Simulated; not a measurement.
Theory: DFT PBE, scalar-relativistic, plane waves, PAW. All cells share a 420 eV cutoff and Γ-centred k meshes spaced at most about 0.3 Å⁻¹ (about 0.25 or finer for metals, 2π included). No spin polarisation.

These are static total energies at zero pressure.

Question: Which of these relaxed structures of SnH₂Br₂ is the lowest in energy?
1.

```cif
data_structure
_symmetry_space_group_name_H-M 'P-3m1'
_symmetry_Int_Tables_number 164
_cell_length_a 4.3219
_cell_length_b 4.3219
_cell_length_c 7.4970
_cell_angle_alpha 90.000
_cell_angle_beta 90.000
_cell_angle_gamma 120.000
_cell_volume 121.27
loop_
_atom_site_label
_atom_site_type_symbol
_atom_site_symmetry_multiplicity
_atom_site_Wyckoff_symbol
_atom_site_fract_x
_atom_site_fract_y
_atom_site_fract_z
_atom_site_occupancy
Sn1 Sn 1 a 0.00000 0.00000 0.00000 1
H1 H 2 d 0.33333 0.66667 0.79498 1
Br1 Br 2 d 0.33333 0.66667 0.22430 1
```

2.

```cif
data_structure
_symmetry_space_group_name_H-M 'I4/mmm'
_symmetry_Int_Tables_number 139
_cell_length_a 5.2285
_cell_length_b 5.2285
_cell_length_c 7.5032
_cell_angle_alpha 90.000
_cell_angle_beta 90.000
_cell_angle_gamma 90.000
_cell_volume 205.12
loop_
_atom_site_label
_atom_site_type_symbol
_atom_site_symmetry_multiplicity
_atom_site_Wyckoff_symbol
_atom_site_fract_x
_atom_site_fract_y
_atom_site_fract_z
_atom_site_occupancy
Sn1 Sn 2 a 0.00000 0.00000 0.00000 1
H1 H 4 e 0.50000 0.50000 0.04994 1
Br1 Br 4 d 0.00000 0.50000 0.25000 1
```

3.

```cif
data_structure
_symmetry_space_group_name_H-M 'P-3m1'
_symmetry_Int_Tables_number 164
_cell_length_a 4.3874
_cell_length_b 4.3874
_cell_length_c 9.7567
_cell_angle_alpha 90.000
_cell_angle_beta 90.000
_cell_angle_gamma 120.000
_cell_volume 162.65
loop_
_atom_site_label
_atom_site_type_symbol
_atom_site_symmetry_multiplicity
_atom_site_Wyckoff_symbol
_atom_site_fract_x
_atom_site_fract_y
_atom_site_fract_z
_atom_site_occupancy
Sn1 Sn 1 a 0.00000 0.00000 0.00000 1
H1 H 2 c 0.00000 0.00000 0.46154 1
Br1 Br 2 d 0.33333 0.66667 0.17053 1
```

Answer: 3. The next of these, cell 2, lies 87 meV/atom higher. Forms: cell 3 P-3m1; cell 2 I4/mmm; cell 1 P-3m1. Cell 3 holds H–H pairs as short as in free H₂ molecules (shortest 0.75 Å); cell 2 holds H–H pairs as short as in free H₂ molecules (shortest 0.75 Å) (bonds between like non-metal atoms; other contacts aren't counted). All come from invented guesses.

No dispersion correction is applied, so the spacing and binding between layers, chains or molecules are poorly described (P-3m1 at 32.5 Å³/atom, P-3m1 at 24.3 Å³/atom), and this can change margins and order among such cells. H stands nearly free of neighbours here, and without spin polarisation the energy of such atoms comes out too high. With hydrogen, zero-point motion can shift such differences by 10 meV/atom or more. Cells relaxed within their symmetry can be saddle points. Some candidate types were left out of the draw beforehand, so a known form may be missing.
